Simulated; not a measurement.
Fe started on a Ba site in cubic perovskite BaZrO3, 40 atoms, charge +1

Method: DFT, PBEsol, PAW, plane waves.

The input as it was run:

```yaml
crystal:
  lattice:
    - [8.361961, 0.000000, 0.000000]
    - [0.000000, 8.361961, 0.000000]
    - [0.000000, 0.000000, 8.361961]
  atoms:
    - { symbol: Ba, position: [0.999463, 0.998208, 0.997651] }
    - { symbol: Ba, position: [0.997301, 0.998573, 0.496517] }
    - { symbol: Ba, position: [0.000476, 0.497026, 0.004836] }
    - { symbol: Ba, position: [0.998671, 0.496981, 0.503715] }
    - { symbol: Ba, position: [0.500759, 0.000140, 0.999914] }
    - { symbol: Ba, position: [0.500230, 0.002046, 0.502563] }
    - { symbol: Ba, position: [0.500246, 0.500943, 0.002610] }
    - { symbol: Fe, position: [0.499460, 0.496742, 0.501437], spin: 1 }
    - { symbol: Zr, position: [0.246961, 0.250201, 0.252258] }
    - { symbol: Zr, position: [0.250426, 0.248146, 0.751279] }
    - { symbol: Zr, position: [0.244047, 0.750427, 0.250457] }
    - { symbol: Zr, position: [0.247628, 0.751258, 0.749611] }
    - { symbol: Zr, position: [0.751279, 0.249806, 0.245643] }
    - { symbol: Zr, position: [0.750649, 0.249921, 0.751649] }
    - { symbol: Zr, position: [0.749335, 0.748283, 0.250042] }
    - { symbol: Zr, position: [0.748875, 0.750654, 0.750899] }
    - { symbol: O, position: [0.251664, 0.251076, 0.002119] }
    - { symbol: O, position: [0.251129, 0.253784, 0.498851] }
    - { symbol: O, position: [0.250353, 0.751999, 0.000954] }
    - { symbol: O, position: [0.246457, 0.748298, 0.503593] }
    - { symbol: O, position: [0.748822, 0.250256, 0.998127] }
    - { symbol: O, position: [0.748744, 0.248414, 0.499426] }
    - { symbol: O, position: [0.750457, 0.755135, 0.002269] }
    - { symbol: O, position: [0.747260, 0.750725, 0.504825] }
    - { symbol: O, position: [0.998273, 0.248989, 0.249058] }
    - { symbol: O, position: [0.001580, 0.249888, 0.744364] }
    - { symbol: O, position: [0.998824, 0.755829, 0.250650] }
    - { symbol: O, position: [0.000882, 0.748491, 0.745088] }
    - { symbol: O, position: [0.499567, 0.248609, 0.247946] }
    - { symbol: O, position: [0.501122, 0.250915, 0.751174] }
    - { symbol: O, position: [0.497427, 0.747982, 0.249497] }
    - { symbol: O, position: [0.496483, 0.753221, 0.747754] }
    - { symbol: O, position: [0.245093, 0.003523, 0.249536] }
    - { symbol: O, position: [0.246292, 0.004380, 0.750135] }
    - { symbol: O, position: [0.251201, 0.500520, 0.246758] }
    - { symbol: O, position: [0.251678, 0.501044, 0.749865] }
    - { symbol: O, position: [0.750233, 0.998886, 0.248703] }
    - { symbol: O, position: [0.753432, 0.999039, 0.743134] }
    - { symbol: O, position: [0.748185, 0.496113, 0.248269] }
    - { symbol: O, position: [0.746286, 0.497198, 0.752032] }
  symmetry: { detect: false }
kpoints:
  mp_grid: { grid: [1, 1, 1], shift: [0.25, 0.25, 0.25] }
hamiltonian:
  xc: pbesol
total_charge: 1
magnetization:
  spin_polarized: true
scf:
  occupations: { method: fermi_dirac, width: 0.01 }
relax:
  f_tol: 0.03
  max_steps: 80
  escape_saddle: false
  adjacent_minimum: "off"
output:
  forces: true
  eigenvalues: true
  populations: true
  charged_corrections: { epsilon: 40 }
  write_density: true
  write_potential: true
  elf: true
  volumetric_format: npy
```

Command:

```sh
dft run in.yaml --threads 8 --pin off --max-ram 15200MiB --runs-dir r --events-out ev --progress --plain
```

Output (machine lines and repeated set-up lines are left out; […] marks rows cut from tables):

```
Pseudopotentials: kind: paw
Functional definition: PBEsol
  exchange = pbesol_x
  correlation = pbesol_c
Crystal: 40 atoms, lattice volume = 584.688 Å³
Basis set: ecut = 420 eV, 11459 PW (Γ), exchange–correlation on 120×120×120 points (8 copies of the dense FFT grid, shifted against one another)
Bands: 203, of which v1, the nominal top of the filled ones, is band 163 counted from 1 (162 counted from 0)
Symmetry: 1 space group operations
k-points: 1
Non-local potential: Ba, projectors of the file, l = 0: 3, l = 1: 2, l = 2: 2, l = 3: 2
Non-local potential: Fe, projectors of the file, l = 0: 3, l = 1: 2, l = 2: 3, l = 3: 1
[…]
Initial density: superposition of atomic densities (chi_scale 0.1, normalization cell, long waves kept (reshape's long-wave potential 0.13 eV rms))
Starting moments: Σ|m| = 1 μB on 1 of 40 sites
Initial wavefunctions: pseudopotential atomic-orbital guess
Functional: x = pbesol(κ = 0.804, μ = 0.12345679012345678), c = pbesol(β = 0.046)
SCF iter   1: F=—  HF=-92053.123008 eV  |F-HF|=—  |Δ(HF+E_count)|=         —  Δρ=6.13e-2 (↑6.13e-2 ↓5.11e-2)  dr2=2.47e1  dr2_m=1.19e1  M=4.901 μB ∫|m|=4.901 μB  β_m=0.30  ethr=3.10e-3  ⟨swp⟩=7.0  Hψ=1704  notcnv=0  defer=14
Mixer restart at iter 1: flushing history
[…]
spin=Collinear: Resta preconditioning applied to the charge; magnetization (m = ρ↑ − ρ↓) channel mixes plain (no charge-response kernel on spin).
SCF iter   2: F=—  HF=-92050.341377 eV  |F-HF|=—  |Δ(HF+E_count)|=    2.78e0  Δρ=3.27e-2 (↑3.27e-2 ↓3.25e-2)  dr2=1.01e1  dr2_m=4.15e0  M=4.350 μB ∫|m|=4.364 μB  β_m=0.49  ethr=3.10e-3  ⟨swp⟩=2.5  Hψ=723  notcnv=0  defer=62
[…]
Mixer restart at iter 6: flushing history
[…]
SCF 1 converged in 14 iterations: F = -92050.886679 eV  dr2 = 1.09e-6
[…]
relax step   1: F+E_penalty+E_count = -92050.88667883 eV  Δ(F+E_penalty+E_count) = +0.000e0 eV  max|allowed force component| = 9.261e-1 eV/Å  Δτ_max = 0.0000 Å  (14 SCF iters, dr2 threshold 2.25e-5 eV, accepted)
Initial density: handed on by an earlier stage of this run
Starting moments: Σ|m| = 1 μB on 1 of 40 sites; this step starts from the density that it was given
Initial wavefunctions: those handed on with the density
[…]
spin=Collinear: Resta preconditioning applied to the charge; magnetization (m = ρ↑ − ρ↓) channel mixes plain (no charge-response kernel on spin).
[…]
Mixer restart at iter 5: flushing history
relax step   2: F+E_penalty+E_count = -92050.77905960 eV  Δ(F+E_penalty+E_count) = +1.076e-1 eV  max|allowed force component| = 9.943e-1 eV/Å  Δτ_max = 0.1950 Å  (10 SCF iters, dr2 threshold 5.36e-5 eV, rejected (line search))
[…]
spin=Collinear: Resta preconditioning applied to the charge; magnetization (m = ρ↑ − ρ↓) channel mixes plain (no charge-response kernel on spin).
Mixer restart at iter 4: flushing history
relax step   3: F+E_penalty+E_count = -92051.17105572 eV  Δ(F+E_penalty+E_count) = -2.844e-1 eV  max|allowed force component| = 5.052e-1 eV/Å  Δτ_max = 0.0959 Å  (16 SCF iters, accepted)
[…]
spin=Collinear: Resta preconditioning applied to the charge; magnetization (m = ρ↑ − ρ↓) channel mixes plain (no charge-response kernel on spin).
Mixer restart at iter 3: flushing history
relax step   4: F+E_penalty+E_count = -92051.30492891 eV  Δ(F+E_penalty+E_count) = -1.339e-1 eV  max|allowed force component| = 7.071e-1 eV/Å  Δτ_max = 0.0976 Å  (9 SCF iters, dr2 threshold 1.59e-5 eV, accepted)
[…]
spin=Collinear: Resta preconditioning applied to the charge; magnetization (m = ρ↑ − ρ↓) channel mixes plain (no charge-response kernel on spin).
Mixer restart at iter 2: flushing history
relax step   5: F+E_penalty+E_count = -92051.53696131 eV  Δ(F+E_penalty+E_count) = -2.320e-1 eV  max|allowed force component| = 1.101e0 eV/Å  Δτ_max = 0.1431 Å  (8 SCF iters, dr2 threshold 1.00e-4 eV, accepted)
[…]
spin=Collinear: Resta preconditioning applied to the charge; magnetization (m = ρ↑ − ρ↓) channel mixes plain (no charge-response kernel on spin).
relax step   6: F+E_penalty+E_count = -92051.97520310 eV  Δ(F+E_penalty+E_count) = -4.382e-1 eV  max|allowed force component| = 1.446e0 eV/Å  Δτ_max = 0.1917 Å  (8 SCF iters, dr2 threshold 1.00e-4 eV, accepted)
[…]
spin=Collinear: Resta preconditioning applied to the charge; magnetization (m = ρ↑ − ρ↓) channel mixes plain (no charge-response kernel on spin).
relax step   7: F+E_penalty+E_count = -92052.54533500 eV  Δ(F+E_penalty+E_count) = -5.701e-1 eV  max|allowed force component| = 1.464e0 eV/Å  Δτ_max = 0.1927 Å  (10 SCF iters, dr2 threshold 1.00e-4 eV, accepted)
[…]
spin=Collinear: Resta preconditioning applied to the charge; magnetization (m = ρ↑ − ρ↓) channel mixes plain (no charge-response kernel on spin).
relax step   8: F+E_penalty+E_count = -92053.17647582 eV  Δ(F+E_penalty+E_count) = -6.311e-1 eV  max|allowed force component| = 1.304e0 eV/Å  Δτ_max = 0.1965 Å  (10 SCF iters, dr2 threshold 1.00e-4 eV, accepted)
[…]
spin=Collinear: Resta preconditioning applied to the charge; magnetization (m = ρ↑ − ρ↓) channel mixes plain (no charge-response kernel on spin).
relax step   9: F+E_penalty+E_count = -92053.76856015 eV  Δ(F+E_penalty+E_count) = -5.921e-1 eV  max|allowed force component| = 6.261e-1 eV/Å  Δτ_max = 0.1952 Å  (8 SCF iters, dr2 threshold 1.00e-4 eV, accepted)
[…]
spin=Collinear: Resta preconditioning applied to the charge; magnetization (m = ρ↑ − ρ↓) channel mixes plain (no charge-response kernel on spin).
relax step  10: F+E_penalty+E_count = -92054.11060497 eV  Δ(F+E_penalty+E_count) = -3.420e-1 eV  max|allowed force component| = 4.995e-1 eV/Å  Δτ_max = 0.1909 Å  (8 SCF iters, dr2 threshold 9.04e-5 eV, accepted)
[…]
spin=Collinear: Resta preconditioning applied to the charge; magnetization (m = ρ↑ − ρ↓) channel mixes plain (no charge-response kernel on spin).
Mixer restart at iter 3: flushing history
relax step  11: F+E_penalty+E_count = -92054.40056078 eV  Δ(F+E_penalty+E_count) = -2.900e-1 eV  max|allowed force component| = 2.825e-1 eV/Å  Δτ_max = 0.2000 Å  (8 SCF iters, dr2 threshold 5.75e-5 eV, accepted)
[…]
spin=Collinear: Resta preconditioning applied to the charge; magnetization (m = ρ↑ − ρ↓) channel mixes plain (no charge-response kernel on spin).
relax step  12: F+E_penalty+E_count = -92054.48539527 eV  Δ(F+E_penalty+E_count) = -8.483e-2 eV  max|allowed force component| = 4.472e-1 eV/Å  Δτ_max = 0.1867 Å  (8 SCF iters, dr2 threshold 2.55e-5 eV, accepted)
[…]
spin=Collinear: Kerker preconditioning applied to the charge; magnetization (m = ρ↑ − ρ↓) channel mixes plain (no charge-response kernel on spin).
Mixer restart at iter 2: flushing history
Mixer restart at iter 3: flushing history
Mixer restart at iter 4: flushing history
[…]
spin=Collinear: Resta preconditioning applied to the charge; magnetization (m = ρ↑ − ρ↓) channel mixes plain (no charge-response kernel on spin).
relax step  13: F+E_penalty+E_count = -92054.81067467 eV  Δ(F+E_penalty+E_count) = -3.253e-1 eV  max|allowed force component| = 2.848e0 eV/Å  Δτ_max = 0.2000 Å  (13 SCF iters, dr2 threshold 6.40e-5 eV, accepted)
[…]
spin=Collinear: Resta preconditioning applied to the charge; magnetization (m = ρ↑ − ρ↓) channel mixes plain (no charge-response kernel on spin).
Mixer restart at iter 4: flushing history
relax step  14: F+E_penalty+E_count = -92055.10940401 eV  Δ(F+E_penalty+E_count) = -2.987e-1 eV  max|allowed force component| = 2.710e0 eV/Å  Δτ_max = 0.1947 Å  (10 SCF iters, dr2 threshold 1.00e-4 eV, accepted)
[…]
spin=Collinear: Resta preconditioning applied to the charge; magnetization (m = ρ↑ − ρ↓) channel mixes plain (no charge-response kernel on spin).
Mixer restart at iter 3: flushing history
relax step  15: F+E_penalty+E_count = -92055.34288841 eV  Δ(F+E_penalty+E_count) = -2.335e-1 eV  max|allowed force component| = 7.875e-1 eV/Å  Δτ_max = 0.1989 Å  (8 SCF iters, dr2 threshold 1.00e-4 eV, accepted)
[…]
spin=Collinear: Resta preconditioning applied to the charge; magnetization (m = ρ↑ − ρ↓) channel mixes plain (no charge-response kernel on spin).
Mixer restart at iter 4: flushing history
relax step  16: F+E_penalty+E_count = -92055.39057386 eV  Δ(F+E_penalty+E_count) = -4.769e-2 eV  max|allowed force component| = 5.621e-1 eV/Å  Δτ_max = 0.0652 Å  (7 SCF iters, dr2 threshold 5.24e-5 eV, accepted)
[…]
spin=Collinear: Resta preconditioning applied to the charge; magnetization (m = ρ↑ − ρ↓) channel mixes plain (no charge-response kernel on spin).
relax step  17: F+E_penalty+E_count = -92055.40573411 eV  Δ(F+E_penalty+E_count) = -1.516e-2 eV  max|allowed force component| = 4.155e-1 eV/Å  Δτ_max = 0.0687 Å  (8 SCF iters, dr2 threshold 2.67e-5 eV, accepted)
[…]
spin=Collinear: Resta preconditioning applied to the charge; magnetization (m = ρ↑ − ρ↓) channel mixes plain (no charge-response kernel on spin).
[…]
relax step  18: F+E_penalty+E_count = -92055.40997462 eV  Δ(F+E_penalty+E_count) = -4.241e-3 eV  max|allowed force component| = 2.355e-1 eV/Å  Δτ_max = 0.1219 Å  (7 SCF iters, dr2 threshold 8.80e-5 eV, accepted)
[…]
preconditioner: auto → Resta (q_TF=auto, 2.474 Å⁻¹)  ε∞=3.9  [insulator: Δε(μ)=0.807 eV  Ē_g=15.590 eV  σ=0.010 eV  W_gap=1.00  n_scr=146 (ndim 8)  ℏωp=26.6 eV  f_vac=0.022  D(μ)=0.00/eV (n_scr^D=0)  ε∞_Penn≈3.9]
spin=Collinear: Resta preconditioning applied to the charge; magnetization (m = ρ↑ − ρ↓) channel mixes plain (no charge-response kernel on spin).
[…]
SCF 19 converged in 7 iterations: F = -92055.430427 eV  dr2 = 5.46e-6
relax step  19: F+E_penalty+E_count = -92055.43042694 eV  Δ(F+E_penalty+E_count) = -2.045e-2 eV  max|allowed force component| = 3.304e-2 eV/Å  Δτ_max = 0.0902 Å  (7 SCF iters, dr2 threshold 1.78e-5 eV, accepted)
[…]
preconditioner: auto → Resta (q_TF=auto, 2.474 Å⁻¹)  ε∞=3.9  [insulator: Δε(μ)=0.801 eV  Ē_g=15.588 eV  σ=0.010 eV  W_gap=1.00  n_scr=146 (ndim 8)  ℏωp=26.6 eV  f_vac=0.022  D(μ)=0.00/eV (n_scr^D=0)  ε∞_Penn≈3.9]
spin=Collinear: Resta preconditioning applied to the charge; magnetization (m = ρ↑ − ρ↓) channel mixes plain (no charge-response kernel on spin).
[…]
SCF iter   7: F=—  HF=-92055.431258 eV  |F-HF|=—  |Δ(HF+E_count)|=   7.96e-8  Δρ=2.81e-6 (↑2.81e-6 ↓2.50e-6)  dr2=1.02e-7  dr2_m=4.06e-9  M=3.000 μB ∫|m|=3.216 μB  β_m=0.73  ethr=3.74e-10  ⟨swp⟩=2.0  Hψ=731  notcnv=0  defer=70
SCF iter   8: F=-92055.431258 eV  HF=-92055.431258 eV  |F-HF|=2.59e-8  |Δ(HF+E_count)|=   6.84e-8  Δρ=1.63e-6 (↑1.31e-6 ↓1.63e-6)  dr2=4.45e-8  dr2_m=1.09e-9  M=3.000 μB ∫|m|=3.216 μB  ethr=3.08e-11  ⟨swp⟩=16.0  Hψ=3419  notcnv=0
SCF 20 converged in 8 iterations: F = -92055.431258 eV  dr2 = 4.45e-8
relax step  20: F+E_penalty+E_count = -92055.43125790 eV  Δ(F+E_penalty+E_count) = -8.310e-4 eV  max|allowed force component| = 2.930e-2 eV/Å  Δτ_max = 0.0257 Å  (8 SCF iters, accepted)
SCF converged after 8 iterations
Magnetization: 3.0000 μB (164.0000 up, 161.0000 down)
Absolute magnetization: 3.2256 μB (∫|ρ↑−ρ↓|, with the PAW one-centre terms)
Spin contamination: 0.0257 ħ² per cell (⟨S²⟩ above its minimum at these occupations)
Per-site moments (μB) at R_I (Å): [(5.992651241535157e-5, 1.1278748530753946), (6.453127514656857e-5, 1.1429570549233121), (-0.00010532240299744506, 1.115761201646629), (0.0018429028513792722, 1.171662905275445), (6.388224584684097e-5, 1.1416564673333103), (-0.006555405488707909, 1.1399206051535142), (0.001840863136053609, 1.1702369169528022), (2.3140780212334082, 0.7568752926087066), (0.002498524
Free energy (F): -92055.431258 eV
Harris-Foulkes:  -92055.431258 eV  (|F-HF|=2.59e-8)
Internal energy: -92055.431258 eV  (E = F + TS)
E sigma→0 (E₀):  -92055.431258 eV
Fermi energy:    10.639345 eV
--- Per-component energies (eV) ---
  E_band       = -1237.707872
  E_kinetic    = 8406.892228
  E_local      = -19622.284755  (includes V_loc(G=0)·N_el)
  E_nonlocal   = 2401.639119
  E_hartree    = 7255.566877
  E_xc         = -4337.046267
  E_vxc        = -4892.896309  (∫ρ·V_xc dr)
  E_paw        = -64158.705675  (= ΣΔE_a)
  E_vpaw       = -2042.238720  (= ΣTr[D̂ρ^β])
  E_aug_tail   = 0.059680  (compensation charges beyond the density's cutoff)
  E_ewald      = -22004.964371
  E_core_change = 3.411907  (= ΣΔE_core)
  E_smearing   = -0.000000  (= −TS)
  E_closure    = -0.000000  (closes the sum)
  E_deformation_potential = 20.074516  (in the stress; not in F)
  Σ components = -92055.431258   (vs F -92055.431258, Δ=0.00e0)
--- Forces (eV/Å), atoms counted from 1 ---
  atom   1  Ba    -0.00142600    -0.00523665     0.01021093
  atom   2  Ba    -0.00354839     0.00002905     0.01861974
  atom   3  Ba    -0.00053766    -0.00019369     0.00462125
  atom   4  Ba     0.00028222     0.00015571    -0.01148352
  atom   5  Ba    -0.00209683    -0.00103496    -0.00505418
  atom   6  Ba    -0.00184274     0.00047408     0.02670275
  atom   7  Ba    -0.00077860     0.00243103     0.01699972
  atom   8  Fe    -0.00100302     0.00006794     0.01385670
  atom   9  Zr    -0.00461345    -0.00649407     0.00430094
[…]
  atom  32  O      0.00434187     0.00271680    -0.00321660
  atom  33  O     -0.00715684     0.00735245    -0.00862874
  atom  34  O      0.00811490     0.00216310    -0.01175847
  atom  35  O      0.00233829     0.00532703    -0.00698441
  atom  36  O      0.00180474    -0.00652987    -0.01004809
  atom  37  O      0.00422169     0.00421623    -0.00853266
  atom  38  O     -0.00603114     0.00474882    -0.00918872
  atom  39  O      0.00000208     0.00536498    -0.00802994
  atom  40  O     -0.00252537    -0.00569711    -0.01061256
  max |Σ_I F_I| component: 1.05e-5 eV/Å
--- Charged-cell corrections in eV (Makov–Payne, q = +1.000 e, ε = 40.000) ---
  F (periodic)     = -92055.431258  (uncorrected; the corrections below are reported, never added to it)
  E_corr1          = +0.061074  (monopole, q²α_M/2εL)
  F Makov-Payne    = -92055.370184  (F + E_corr1; no measured alignment; for a localised charge, not one spread in a band: unchecked)
--- Band table (eV) ---
  k-point 0 ↑: bands = ["-78.7101", "-45.2841", "-45.2768", "-44.0468", "-37.8332", "-37.8312", "-37.8283", "-37.8219", "-37.4093", "-37.4082", "-37.4051", "-37.4023", "-16.3181", "-16.3011", "-16.2849", "-16.2822", "-16.1415", "-16.1236", "-16.1129", "-16.1064", "-16.1050", "-16.1033", "-16.0945", "-16.0801", "-15.9151", "-15.8961", "-15.8582", "-15.8293", "-15.7525", "-15.7246", "-15.7141", "-15 …
  k-point 0 ↓: bands = ["-75.7075", "-42.3284", "-42.3255", "-41.1676", "-37.8298", "-37.8279", "-37.8250", "-37.8185", "-37.4093", "-37.4082", "-37.4051", "-37.4022", "-16.3096", "-16.2974", "-16.2785", "-16.2760", "-16.1373", "-16.1181", "-16.1090", "-16.1017", "-16.1002", "-16.0981", "-16.0899", "-16.0773", "-15.9149", "-15.8962", "-15.8581", "-15.8292", "-15.7520", "-15.7244", "-15.7137", "-15 …
--- Relaxed structure (20 steps of the walk, 19 accepted, 0 SCFs on fresh bases) ---
  F+E_penalty+E_count = -92055.43125790 eV   max|allowed force component| = 2.930e-2 eV/Å
  atoms:
    - { symbol: Ba, position: [0.998075153155821, 0.9845529398996423, 0.9977481139167991] }
    - { symbol: Ba, position: [0.99894280645246, 0.986565571672618, 0.4980540804859752] }
    - { symbol: Ba, position: [-0.0012286304539921569, 0.5202938099269799, -0.0010013493638349638] }
    - { symbol: Ba, position: [0.9981591973527029, 0.509832378528359, 0.4994956039081781] }
    - { symbol: Ba, position: [0.4981603009458814, -0.013395264416606338, 0.9995589898534205] }
    - { symbol: Ba, position: [0.49834722647552593, -0.04535449677860071, 0.49789307580431535] }
    - { symbol: Ba, position: [0.4989027068283605, 0.509770290708825, -0.002144180264715232] }
    - { symbol: Fe, position: [0.49926624225333827, 0.3101762927376188, 0.5001571288795985] }
    - { symbol: Zr, position: [0.2441930343278727, 0.2530348615509655, 0.24483361240858117] }
    - { symbol: Zr, position: [0.24412499701611318, 0.25303089916482463, 0.7545223936519484] }
    - { symbol: Zr, position: [0.24966025170744874, 0.745681440681809, 0.24991693125885095] }
    - { symbol: Zr, position: [0.24990146591196477, 0.7460368171301813, 0.7477521447445907] }
    - { symbol: Zr, position: [0.7538574528589688, 0.25291512599458726, 0.24476201215691784] }
    - { symbol: Zr, position: [0.7539319441946113, 0.2528664239385361, 0.7545631816548435] }
    - { symbol: Zr, position: [0.7477323002320517, 0.7458029810634426, 0.24992116335917933] }
    - { symbol: Zr, position: [0.7472124396127904, 0.7458469285803749, 0.7475000044915858] }
    - { symbol: O, position: [0.2697001359116403, 0.24408928517007966, 0.00019257881160189935] }
    - { symbol: O, position: [0.28110729089087005, 0.2849671502227518, 0.5004231070327011] }
    - { symbol: O, position: [0.2442746778952289, 0.76908344558694, 7.110698888684633e-5] }
    - { symbol: O, position: [0.235730528457971, 0.7526904737555045, 0.49984070840273226] }
    - { symbol: O, position: [0.7288998217241359, 0.24581196600704255, 1.00012048128835] }
    - { symbol: O, position: [0.7175272589127201, 0.2816498312185327, 0.5002002269072985] }
    - { symbol: O, position: [0.7539458192822425, 0.7665249906863384, 0.00015266563244815384] }
    - { symbol: O, position: [0.7624775113309668, 0.7544478093618857, 0.5000074753721165] }
    - { symbol: O, position: [0.9993455816705583, 0.24337564928147978, 0.27026937807757206] }
    - { symbol: O, position: [-0.0006999978454264368, 0.2464576194407596, 0.7297152699201315] }
    - { symbol: O, position: [0.9991765231170141, 0.7697146710614956, 0.24508308040524163] }
    - { symbol: O, position: [-0.0007364245197560717, 0.7659459234085639, 0.7545830690308221] }
    - { symbol: O, position: [0.49949391343056654, 0.28521494650402307, 0.2821535294501482] }
    - { symbol: O, position: [0.4992562905148898, 0.2812524669884522, 0.7185709442869544] }
    - { symbol: O, position: [0.49901553360500184, 0.7525227042857568, 0.23643253239693585] }
    - { symbol: O, position: [0.49919356312050056, 0.7548529108253285, 0.763257082995715] }
    - { symbol: O, position: [0.2621956794003325, 0.008894910109269896, 0.26277268190099534] }
    - { symbol: O, position: [0.258271636509367, 0.00874719525237255, 0.7396794622929991] }
    - { symbol: O, position: [0.22658230656968578, 0.5028750478650927, 0.22857792652086018] }
    - { symbol: O, position: [0.2310500346251778, 0.5033412058579646, 0.774203836878181] }
    - { symbol: O, position: [0.7377313179538922, 1.0087297621542628, 0.2602771607571044] }
    - { symbol: O, position: [0.7414219280093851, 1.0084568588426712, 0.7419732100962556] }
    - { symbol: O, position: [0.7735776389210519, 0.5030898094492393, 0.23164419085763543] }
    - { symbol: O, position: [0.7694725416400648, 0.5032753662806358, 0.7714733867500804] }
--- Löwdin populations: 40 sites ---
  site symbol       q [e]    m [muB]
     0     Ba      8.1978     0.0000
     1     Ba      8.2068     0.0001
[…]
    38      O      6.8194     0.0013
    39      O      6.8238     0.0009
  spilling = 0.008885 (of n_electrons = 325.000000)
```

Absolute energies hang on the potentials; compare differences alone.

One k point and one spin start were run, so the state needn't be the lowest, and an added charge can sit in a band of the host.

Time: 99 s of wall time on a shared host.
